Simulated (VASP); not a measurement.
# HfSiO4 (I4_1/amd) in VASP: phonons with PBE

Aim: the phonons of HfSiO4 with PBE.

Program: VASP 6.6.1. These are calculated values, not measurements. Logs are shortened: lines on timing, memory, paths and dates and some standing lists are left out, and cuts for length are marked.

### Step 1. Starting point

It takes space group I4_1/amd (No. 141, tetragonal). Conventional cell: a = 6.621 Å, b = 6.621 Å, c = 6.006 Å, α = 90.00°, β = 90.00°, γ = 90.00°. Hf (site symmetry -4m2) is surrounded by 8 O at 2.13 to 2.27 Å. Si (site symmetry -4m2) has 4 O at 1.64 Å as nearest neighbours. O (site symmetry m) has 1 Si at 1.64 Å as nearest neighbours.

The cell was built by a generator and needn't be a form met in nature.

### Step 2. Phonons, PBE

Contents of POSCAR:

```
HfSiO4
1.0
   -3.3104500000      3.3104500000      3.0029000000
    3.3104500000     -3.3104500000      3.0029000000
    3.3104500000      3.3104500000     -3.0029000000
Hf Si O
2 2 8
Direct
    0.0000000000      0.0000000000      0.0000000000
    0.7500000000      0.2500000000      0.5000000000
    0.5000000000      0.5000000000      0.0000000000
    0.2500000000      0.7500000000      0.5000000000
    0.1336540000      0.3184000000      0.8152540000
    0.5031460000      0.3184000000      0.1847460000
    0.2468540000      0.9316000000      0.3152540000
    0.6163460000      0.9316000000      0.6847460000
    0.6816000000      0.8663460000      0.1847460000
    0.6816000000      0.4968540000      0.8152540000
    0.0684000000      0.3836540000      0.3152540000
    0.0684000000      0.7531460000      0.6847460000
```

Contents of INCAR.step1:

```
SYSTEM = HfSiO4
PREC     = Accurate       ! precision mode
ENCUT    = 520            ! plane-wave cutoff, eV
EDIFF    = 1E-8           ! SCF threshold, eV
ISMEAR   = 0              ! smearing method
SIGMA    = 0.03           ! smearing width, eV
LREAL    = .FALSE.        ! projectors in reciprocal space
LASPH    = .TRUE.         ! aspherical terms in the spheres
NELM     = 80             ! most SCF steps
ALGO     = Normal         ! electronic algorithm
ISIF     = 3              ! what is computed and relaxed
LWAVE    = .FALSE.        ! write WAVECAR
LCHARG   = .FALSE.        ! write CHGCAR
GGA      = PE             ! functional
KPAR     = 8            
IBRION   = 2              ! ionic algorithm
NSW      = 40             ! ionic steps
EDIFFG   = -0.002         ! ionic threshold
```

Contents of INCAR.step2:

```
SYSTEM = HfSiO4
PREC     = Accurate       ! precision mode
ENCUT    = 520            ! plane-wave cutoff, eV
EDIFF    = 1E-8           ! SCF threshold, eV
ISMEAR   = 0              ! smearing method
SIGMA    = 0.03           ! smearing width, eV
LREAL    = .FALSE.        ! projectors in reciprocal space
LASPH    = .TRUE.         ! aspherical terms in the spheres
NELM     = 80             ! most SCF steps
ALGO     = Normal         ! electronic algorithm
ISIF     = 2              ! what is computed and relaxed
LWAVE    = .FALSE.        ! write WAVECAR
LCHARG   = .FALSE.        ! write CHGCAR
GGA      = PE             ! functional
KPAR     = 8            
IBRION   = 6              ! ionic algorithm
NFREE    = 2            
POTIM    = 0.015          ! step
NSW      = 1              ! ionic steps
```

Contents of KPOINTS:

```
regular mesh
0
G
  6 6 6
  0 0 0
```

Potentials or basis: VASP PAW PBE potentials, release 64 (Hf_pv, Si, O).

The run is started by

```
> cat potpaw_PBE.64/Hf_pv/POTCAR potpaw_PBE.64/Si/POTCAR potpaw_PBE.64/O/POTCAR > POTCAR
> cp INCAR.step1 INCAR
> mpirun -np 8 vasp_std > vasp.out
> cp CONTCAR POSCAR
> cp INCAR.step2 INCAR
> mpirun -np 8 vasp_std > vasp.out
```

OUTCAR:

```text
SYSTEM = HfSiO4
   PREC = Accurate
   ENCUT = 520
   EDIFF = 1E-8
   ISMEAR = 0
   LREAL = .FALSE.
   LASPH = .TRUE.
   NELM = 80
   ISIF = 2
   GGA = PE
   IBRION = 6
   NFREE = 2
   POTIM = 0.015
   NSW = 1

 ion  position               nearest neighbor table
   1  0.000  0.000  0.000-   7 2.13  12 2.13  11 2.13   8 2.13   5 2.27   9 2.27   6 2.27  10 2.27
                             3 3.00   3 3.00   2 3.64   2 3.64   2 3.64   2 3.64
   2  0.750  0.250  0.500-   6 2.13  10 2.13   9 2.13   5 2.13   8 2.27  11 2.27  12 2.27   7 2.27
                             4 3.00   4 3.00   1 3.64   1 3.64   1 3.64   1 3.64
   3  0.500  0.500  0.000-   5 1.64   9 1.64   6 1.64  10 1.64   1 3.00   1 3.00
   4  0.250  0.750  0.500-   8 1.64  11 1.64   7 1.64  12 1.64   2 3.00   2 3.00
   5  0.134  0.318  0.815-   3 1.64   2 2.13   1 2.27
   6  0.503  0.318  0.185-   3 1.64   2 2.13   1 2.27
   7  0.247  0.932  0.315-   4 1.64   1 2.13   2 2.27
   8  0.616  0.932  0.685-   4 1.64   1 2.13   2 2.27
   9  0.682  0.866  0.185-   3 1.64   2 2.13   1 2.27
  10  0.682  0.497  0.815-   3 1.64   2 2.13   1 2.27
  11  0.068  0.384  0.315-   4 1.64   1 2.13   2 2.27
  12  0.068  0.753  0.685-   4 1.64   1 2.13   2 2.27

  LATTYP: Found a body centered tetragonal cell.
 ALAT       =     6.6209378770
 C/A-ratio  =     0.9071159520

  Lattice vectors:

 A1 = (  -3.3104689385,   3.3104689385,   3.0029791827)
 A2 = (   3.3104689385,  -3.3104689385,   3.0029791827)
 A3 = (   3.3104689385,   3.3104689385,  -3.0029791827)

Analysis of symmetry for initial positions (statically):
=====================================================================
 Subroutine PRICEL returns:
 Original cell was already a primitive cell.

 Routine SETGRP: Setting up the symmetry group for a
 body centered tetragonal supercell.

 Subroutine GETGRP returns: Found 16 space group operations
 (whereof  8 operations were pure point group operations)
 out of a pool of 16 trial point group operations.

The static configuration has the point symmetry D_2d.
 The point group associated with its full space group is D_4h.

Analysis of symmetry for dynamics (positions and initial velocities):
=====================================================================
 Subroutine PRICEL returns:
 Original cell was already a primitive cell.

 Routine SETGRP: Setting up the symmetry group for a
 body centered tetragonal supercell.

 Subroutine GETGRP returns: Found 16 space group operations
 (whereof  8 operations were pure point group operations)
 out of a pool of 16 trial point group operations.

The dynamic configuration has the point symmetry D_2d.
 The point group associated with its full space group is D_4h.

 Subroutine INISYM returns: Found 16 space group operations
 (whereof  8 operations are pure point group operations),
 and found     1 'primitive' translations

----------------------------------------------------------------------------------------

                                     Primitive cell

  volume of cell :     131.6411

  direct lattice vectors                    reciprocal lattice vectors
    -3.310468938  3.310468938  3.002979183     0.000000000  0.151036004  0.166501321
     3.310468938 -3.310468938  3.002979183     0.151036004  0.000000000  0.166501321
     3.310468938  3.310468938 -3.002979183     0.151036004  0.151036004  0.000000000

  length of vectors
     5.562040377  5.562040377  5.562040377     0.224798942  0.224798942  0.213597165

  position of ions in fractional coordinates (direct lattice)
     0.000000000  0.000000000  0.000000000
     0.750000000  0.250000000  0.500000000
[... 114 lines left out ...]
   IALGO  =     38    algorithm
   IMIX   =      4    mixing-type and parameters
     AMIX     =   0.40;   BMIX     =  1.00
     AMIX_MAG =   1.60;   BMIX_MAG =  1.00
  volume/ion in A,a.u.               =      10.97        74.03
  Fermi-wavevector in a.u.,A,eV,Ry     =   1.363167  2.576011 25.282658  1.858223
  Thomas-Fermi vector in A             =   2.489593
   LORBIT       =      0    0 simple, 1 ext, 2 COOP (PROOUT), +10 PAW based schemes
   GGA     = PE    functional components
   LHFCALC =     F    Hartree Fock is set to
   AEXX    =    0.0000 exact exchange contribution
   IVDW    =     0    specifies the selected vdW correction
   LEPSILON=     F    determine dielectric tensor
   LRPA    =     F    only Hartree local field effects (RPA)
 finite differences with symmetry
 non-spin polarized calculation
 Gauss-broadening in eV      SIGMA  =   0.03
  energy-cutoff  :      520.00
  volume of cell :      131.64
 maximum number of plane-waves:      3579
 NGX is ok and might be reduce to    42
   NGX = 21   NGY = 21   NGZ = 21

--------------------------------------- Ionic step        1  -------------------------------------------

 number of electron      76.0000013 magnetization

 Free energy of the ion-electron system (eV)
  ---------------------------------------------------
  ext. energy  EPLUGINS =         0.00000000
  ---------------------------------------------------
  free energy    TOTEN  =      -108.66604003 eV

  energy without entropy =     -108.66604003  energy(sigma->0) =     -108.66604003

------------------------ aborting loop because EDIFF is reached ----------------------------------------

  FORCE on cell =-STRESS in cart. coord.  units (eV):
  Direction    XX          YY          ZZ          XY          YZ          ZX
  --------------------------------------------------------------------------------------
  -------------------------------------------------------------------------------------
  Total        0.0083528      0.0083528     -0.0022026      0.0000000      0.0000000      0.0000000
  in kB        0.1016609      0.1016609     -0.0268070      0.0000000      0.0000000      0.0000000
  external PRESSURE =       0.0588382 kB  Pullay stress =       0.0000000 kB
[... 119 lines left out ...]
  FREE ENERGIE OF THE ION-ELECTRON SYSTEM (eV)
  ---------------------------------------------------
  free  energy   TOTEN  =      -108.6638732158 eV

  energy  without entropy=     -108.6638732158  energy(sigma->0) =     -108.66387322

[... ionic steps 4 to 12 ...]

--------------------------------------- Ionic step       13  -------------------------------------------

 number of electron      76.0000012 magnetization

------------------------ aborting loop because EDIFF is reached ----------------------------------------
[... 87 lines left out ...]
--------------------------------------- Ionic step       15  -------------------------------------------

 number of electron      76.0000014 magnetization

 Free energy of the ion-electron system (eV)
  ---------------------------------------------------
  ext. energy  EPLUGINS =         0.00000000
  ---------------------------------------------------
  free energy    TOTEN  =      -108.66387889 eV

  energy without entropy =     -108.66387889  energy(sigma->0) =     -108.66387889

 E-fermi :   3.3315     XC(G=0): -10.9861

 val. band max:        3.1264893586   @ k =   0.0000   0.0000   0.0000
 cond. band min:       8.4645789777   @ k =   0.3333   0.3333   0.1667
 fundamental gap:      5.3380896191
 Fermi energy:         3.3314813532

 k-point     1 :       0.0000    0.0000    0.0000
  band No.  band energies     occupation
      1     -26.2600      2.00000
      2     -26.2596      2.00000
      3     -26.1948      2.00000
      4     -26.1829      2.00000
      5     -26.0959      2.00000
      6     -26.0944      2.00000
[... 1141 lines left out ...]
     44      10.2072      0.00000
     45      10.8753      0.00000

 [... further k-points ...]

------------------------ aborting loop because EDIFF is reached ----------------------------------------

  FORCE on cell =-STRESS in cart. coord.  units (eV):
  Direction    XX          YY          ZZ          XY          YZ          ZX
  --------------------------------------------------------------------------------------
  -------------------------------------------------------------------------------------
  Total        0.0777941     -0.1066320     -0.0836662      0.0000000     -0.1553128      0.0000000
  in kB        0.9468162     -1.2977976     -1.0182845      0.0000000     -1.8902814      0.0000000
  external PRESSURE =      -0.4564219 kB  Pullay stress =       0.0000000 kB
[... 27 lines left out ...]
  FREE ENERGIE OF THE ION-ELECTRON SYSTEM (eV)
  ---------------------------------------------------
  free  energy   TOTEN  =      -108.6638788911 eV

  energy  without entropy=     -108.6638788911  energy(sigma->0) =     -108.66387889

 INTERNAL STRAIN TENSORS FROM DISPLACED ATOMS
 ============================================

 INTERNAL STRAIN TENSOR FOR ION    1 for displacements in x,y,z  (eV/Angst):
          X           Y           Z          XY          YZ          ZX
  --------------------------------------------------------------------------------
  x     0.00000     0.00000     0.00000     0.00000     0.00000     2.48651
  y     0.00000     0.00000     0.00000     0.00000    -2.48651     0.00000
  z    -0.03711     0.03711     0.00000     0.00000     0.00000     0.00000
[... 8 lines left out ...]
 INTERNAL STRAIN TENSOR FOR ION   12 for displacements in x,y,z  (eV/Angst):
          X           Y           Z          XY          YZ          ZX
  --------------------------------------------------------------------------------
  x   -17.07951     1.21298    -6.32708     0.00000     0.00000    11.93952
  y     0.00000     0.00000    -0.00000    -0.68281     1.34672     0.00000
  z     8.31669    -4.56943     5.79292     0.00000     0.00000   -10.59134

 Eigenvectors and eigenvalues of the dynamical matrix
   1 f  =   29.616356 THz   186.085051 2PiTHz  987.895289 cm-1   122.483350 meV
   2 f  =   28.533355 THz   179.280357 2PiTHz  951.770274 cm-1   118.004421 meV
   3 f  =   28.284470 THz   177.716564 2PiTHz  943.468349 cm-1   116.975114 meV
   4 f  =   27.356987 THz   171.889018 2PiTHz  912.530856 cm-1   113.139356 meV
   5 f  =   26.904580 THz   169.046461 2PiTHz  897.440187 cm-1   111.268352 meV
   6 f  =   26.904580 THz   169.046461 2PiTHz  897.440187 cm-1   111.268352 meV
[... 25 lines left out ...]
  32 f  =    4.406518 THz    27.686972 2PiTHz  146.985632 cm-1    18.223888 meV
  33 f  =    4.403206 THz    27.666159 2PiTHz  146.875141 cm-1    18.210188 meV
  34 f/i=    0.001184 THz     0.007439 2PiTHz    0.039491 cm-1     0.004896 meV
  35 f/i=    0.001184 THz     0.007439 2PiTHz    0.039491 cm-1     0.004896 meV
  36 f/i=    0.001309 THz     0.008223 2PiTHz    0.043653 cm-1     0.005412 meV

 ELASTIC MODULI CONTR FROM IONIC RELAXATION (kBar)
 Direction    XX          YY          ZZ          XY          YZ          ZX
 --------------------------------------------------------------------------------
 XX        -796.9581    393.6260    -92.9215      0.0000     -0.0000      0.0000
 YY         393.6260   -796.9581    -92.9215      0.0000     -0.0000     -0.0000
 ZZ         -92.9215    -92.9215   -142.2242      0.0000     -0.0000     -0.0000
 XY           0.0000      0.0000      0.0000    -11.4733     -0.0000      0.0000
 YZ          -0.0000      0.0000      0.0000     -0.0000   -480.5443      0.0000
 ZX           0.0000     -0.0000     -0.0000     -0.0000      0.0000   -480.5442
 --------------------------------------------------------------------------------
```

Run time: 19 min. Hardware: 8 MPI ranks of Intel Xeon Platinum 8488C (Sapphire Rapids), shared host; peak memory 0.98 GiB.

What came out:

| Property | Result |
| --- | --- |
| Highest phonon frequency at Γ, LO-TO splitting left out | 988 cm⁻¹ |

Phonon frequencies in cm⁻¹ (negative: imaginary):
```
              q point                                                                                                                                frequencies
(0.000, 0.000, 0.000)  0 0 0 147 147 159 159 207 207 235 235 251 259 275 327 327 366 366 385 400 412 412 422 524 524 548 574 614 841 841 897 897 913 943 952 988
```

The run has no spin-orbit coupling, so splittings on Hf are missing.
